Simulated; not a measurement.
Level of theory: DFT PBE, scalar-relativistic, plane waves, PAW. Settings: cutoff 420 eV, Γ-centred meshes spaced at most about 0.3 Å⁻¹, and about 0.25 Å⁻¹ or finer for metals (2π included), Gaussian smearing. No spin polarisation.

Each guess is relaxed in cell and atoms at zero pressure, on a coarse mesh first where it starts far from rest and then on a converged one. The steps can't lower the symmetry of the start, but it can rise. Energies are static (0 K, no zero-point motion).

Two unrelaxed guesses for TiSi4Ir:

A.

```
CELL_PARAMETERS angstrom
1.85561 1.07134 6.05830
-1.85561 1.07134 6.05830
0.00000 -2.14267 6.05830
ATOMIC_POSITIONS crystal
Ti 0.00000 0.00000 0.00000
Si 0.61985 0.61985 0.61985
Si 0.12904 0.12904 0.12904
Si 0.87096 0.87096 0.87096
Si 0.38015 0.38015 0.38015
Ir 0.50000 0.50000 0.50000
```

B.

```
CELL_PARAMETERS angstrom
3.76295 0.00000 0.00000
0.00000 3.76295 0.00000
0.00000 0.00000 5.40068
ATOMIC_POSITIONS crystal
Ti 0.00000 0.00000 0.00000
Si 0.50000 0.00000 0.73387
Si 0.00000 0.50000 0.26613
Si 0.50000 0.00000 0.26613
Si 0.00000 0.50000 0.73387
Ir 0.50000 0.50000 0.50000
```

Question: Do they relax into the same structure? If not, which is lower?

Answer: No. B ends lower, by 12 meV/atom. A: R-3m at 12.0 Å³/atom → R-3m at 15.9 Å³/atom; B: P4/mmm at 12.7 Å³/atom → P4/mmm at 15.8 Å³/atom. Counting Si atoms around Ir and Ti (those within 1.25 times the shortest such distance or 1.15 times the sum of covalent radii), the end of A and the end of B both have Ti 8, Ir 8. The end of A holds Si–Si nets (shortest 2.48 Å); in the end of B the shortest Si–Si distance is 2.55 Å, near bonding range too. End of A. Conventional cell: a = 3.736 Å, c = 23.727 Å. Around Ti lie 8 Si at 2.62–2.71 Å; Si on its first site has 1 Ir at 2.46 Å, 3 Si at 2.48 Å and 3 Ti at 2.62 Å; around Ir lie 8 Si at 2.46–2.49 Å; 1 more site not described. End of B. Conventional cell: a = 3.613 Å, c = 7.274 Å. Ti has 8 Si at 2.63 Å; Si has 2 Ir at 2.49 Å, 4 Si at 2.55 Å and 2 Ti at 2.63 Å; Ir has 8 Si at 2.49 Å.

Ends held by symmetry can be saddle points. For metals, differences of a few meV/atom aren't resolved. These runs have no spin–orbit coupling, which can matter for Ir.
